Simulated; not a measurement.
The calculation used an electronic-structure code, DFT PBE, scalar-relativistic, plane waves, PAW. Settings: cutoff 420 eV, Γ-centred meshes spaced at most about 0.3 Å⁻¹, and about 0.25 Å⁻¹ or finer for metals (2π included), Gaussian smearing. No spin polarisation.

These are static total energies at zero pressure.

Question: Order these relaxed structures of Ga₂AsSe₄ by energy, lowest first, with the energy over the lowest of them.
A.

```xyz
7
Lattice="5.5132 0.0000 0.0000 0.0000 5.5132 0.0000 0.0000 0.0000 6.4809" Properties=species:S:1:pos:R:3 pbc="T T T"
Ga    0.0000    2.7566    3.2405
Ga    2.7566    0.0000    3.2405
As    0.0000    0.0000    0.0000
Se    4.0489    4.0489    1.7135
Se    1.4643    4.0489    4.7675
Se    1.4643    1.4643    1.7135
Se    4.0489    1.4643    4.7675
```

B.

```xyz
14
Lattice="3.8615 0.0000 0.0000 -1.9307 3.3441 0.0000 0.0000 0.0000 29.9866" Properties=species:S:1:pos:R:3 pbc="T T T"
Ga    1.9307    1.1147   22.3231
Ga    0.0000    0.0000    1.2314
Ga    0.0000    0.0000   28.7553
Ga    0.0000    2.2294    7.6635
As    0.0000    0.0000   18.3084
As    0.0000    0.0000   11.6782
Se    0.0000    0.0000   23.4567
Se    1.9307    1.1147   19.9693
Se    0.0000    2.2294   16.8627
Se    0.0000    2.2294    2.3796
Se    1.9307    1.1147   27.6070
Se    0.0000    0.0000    6.5299
Se    0.0000    2.2294   10.0173
Se    1.9307    1.1147   13.1240
```

Answer: B (0 meV/atom), A (124 meV/atom). Forms: B P-3m1; A P-42m. Counting Se atoms around As and Ga (those within 1.25 times the shortest such distance or 1.15 times the sum of covalent radii, 1.27 where that leaves under three; a slash parts the counts of unlike sites): B has Ga 3/4, As 6; A has Ga 4, As 4. Both come from invented guesses.

No dispersion correction is applied, so the spacing and binding between layers, chains or molecules are poorly described (P-3m1), and this can change margins and order among such cells. In P-42m an odd number of electrons in the primitive cell allows no gap without spin; a larger cell or a magnetic state could open one. Cells relaxed within their symmetry can be saddle points. Some candidate types were left out of the draw beforehand, so a known form may be missing.
